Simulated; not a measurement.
Input

```yaml
crystal:
  lattice:
    - [4.3658827757, 0.0, 0.0]
    - [-2.1829413878, 3.7809653937, 0.0]
    - [0.0, 0.0, 2.614698641]
  atoms:
    - { symbol: Ag, position: [0.0, 0.0, 0.0] }
    - { symbol: Ag, position: [0.3333333333, 0.6666666667, 0.5] }
    - { symbol: Ag, position: [0.6666666667, 0.3333333333, 0.5] }
hamiltonian:
  xc: lda
  pseudopotentials:
    kind: paw
    paw:
      Ag: "pseudopotentials/Ag.paw"
basis:
  ecutwfc: 420
  fft_grid_basis: typed
kpoints:
  mp_grid: { grid: [9, 9, 13], shift: [0, 0, 0] }
magnetization:
  spin_polarized: false
scf:
  occupations: { method: fermi_dirac, width: 0.1 }
  lower_state_search: "off"
output:
  stress: true
```

Terminal output

```
Warning: the record states the generating functional pbe (its physics header spells it `PBE`), which answers neither for hamiltonian.xc's functional nor for the lda family's — results may be inconsistent (PPs are generated against a specific XC)
Engine: dft, aarch64-unknown-linux-gnu
Pseudopotentials: kind: paw
Pseudopotential: Ag, paw, valence charge 19, recommended cutoff 420 eV (normal) 
Functional definition: SPW92
  exchange = slater_x
  correlation = pw_c
Crystal: 3 atoms, lattice volume = 43.161 Å³
Basis set: ecut = 420 eV, 879 PW (Γ)
Bands: 33, of which v1, the nominal top of the filled ones, is band 29 counted from 1 (28 counted from 0)
Symmetry: 24 space group operations
Space group: P6/mmm (ITA 191), of the structure as read, at distance tolerance 3.5e-5 Å
k-points: 84 of 1053
Non-local potential: Ag, projectors of the file, l = 0: 3, l = 1: 2, l = 2: 2, l = 3: 1
PAW form: soft (Blöchl's): semilocal exchange-correlation on the pseudo side does not see the compensation charge
PAW frozen core: Ag, regenerated for the run's functional, and the local potential with it (the file was generated under x = pbe(κ = 0.804, μ = 0.2195149727645171), c = pbe(β = 0.06672455060314922))
PAW one-centre angular grid: Ag, 590 points (default); XC on 64 Gauss nodes
Initial density: superposition of atomic densities (neutral atoms: chi_scale 0, normalization atom), corrected by the library's trained network
Initial wavefunctions: pseudopotential atomic-orbital guess
Functional: x = slater, c = lda
SCF iter   1: F=—  HF=-22373.864613 eV  |F-HF|=—  |Δ(HF+E_count)|=         —  Δρ=1.47e-2  dr2=7.30e-2  ethr=1.77e-3  ⟨swp⟩=4.9  Hψ=9000  notcnv=0
SCF iter   2: F=—  HF=-22373.846618 eV  |F-HF|=—  |Δ(HF+E_count)|=   1.80e-2  Δρ=6.56e-3  dr2=1.43e-2  ethr=1.28e-4  ⟨swp⟩=2.5  Hψ=4858  notcnv=0
SCF iter   3: F=—  HF=-22373.841975 eV  |F-HF|=—  |Δ(HF+E_count)|=   4.64e-3  Δρ=7.56e-4  dr2=8.57e-5  ethr=2.51e-5  ⟨swp⟩=2.0  Hψ=4025  notcnv=0  defer=1
SCF iter   4: F=—  HF=-22373.841960 eV  |F-HF|=—  |Δ(HF+E_count)|=   1.56e-5  Δρ=1.39e-4  dr2=6.38e-6  ethr=1.50e-7  ⟨swp⟩=2.0  Hψ=5101  notcnv=0  defer=1
SCF iter   5: F=—  HF=-22373.841958 eV  |F-HF|=—  |Δ(HF+E_count)|=   1.20e-6  Δρ=3.35e-5  dr2=3.37e-7  ethr=1.12e-8  ⟨swp⟩=2.0  Hψ=4984  notcnv=0  defer=1
SCF iter   6: F=-22373.841958 eV  HF=-22373.841958 eV  |F-HF|=4.14e-9  |Δ(HF+E_count)|=   7.57e-8  Δρ=4.96e-6  dr2=6.93e-9  ethr=1.75e-10  ⟨swp⟩=4.0  Hψ=9213  notcnv=0
SCF 1 converged in 6 iterations: F = -22373.841958 eV  dr2 = 6.93e-9
SCF converged after 6 iterations
Free energy (F): -22373.841958 eV
Harris-Foulkes:  -22373.841958 eV  (|F-HF|=4.14e-9)
Internal energy: -22373.817131 eV  (E = F + TS)
E sigma→0 (E₀):  -22373.829545 eV
Entropy (-TS):   -0.024828 eV (-8.276 meV/atom)
Fermi energy:    21.239605 eV
--- Per-component energies (eV) ---
  E_band       = -511.335497
  E_kinetic    = 1593.313383
  E_local      = -5816.423605  (includes V_loc(G=0)·N_el)
  E_nonlocal   = 257.906339
  E_hartree    = 2701.744640
  E_xc         = -556.876493
  E_vxc        = -711.463739  (∫ρ·V_xc dr)
  E_paw        = -11310.179792  (= ΣΔE_a)
  E_vpaw       = -1238.155176  (= ΣTr[D̂ρ^β])
  E_aug_tail   = 0.000760  (compensation charges beyond the density's cutoff)
  E_ewald      = -9245.476784
  E_core_change = 2.174422  (= ΣΔE_core)
  E_smearing   = -0.024828  (= −TS)
  E_closure    = -0.000000  (closes the sum)
  Σ components = -22373.841958   (vs F -22373.841958, Δ=0.00e0)
--- Stress (GPa, compression-positive) ---
       24.345660       0.000000      -0.000000
       -0.000000      24.345660       0.000000
        0.000000       0.000000      23.563940
  P = ⅓ Tr σ = 24.0851 GPa (240.851 kbar)
```

The run behind this (3 atoms in its input) took 2.2 s of wall time on 2 threads of Arm Neoverse V2. The host was shared, and the program was a development build.
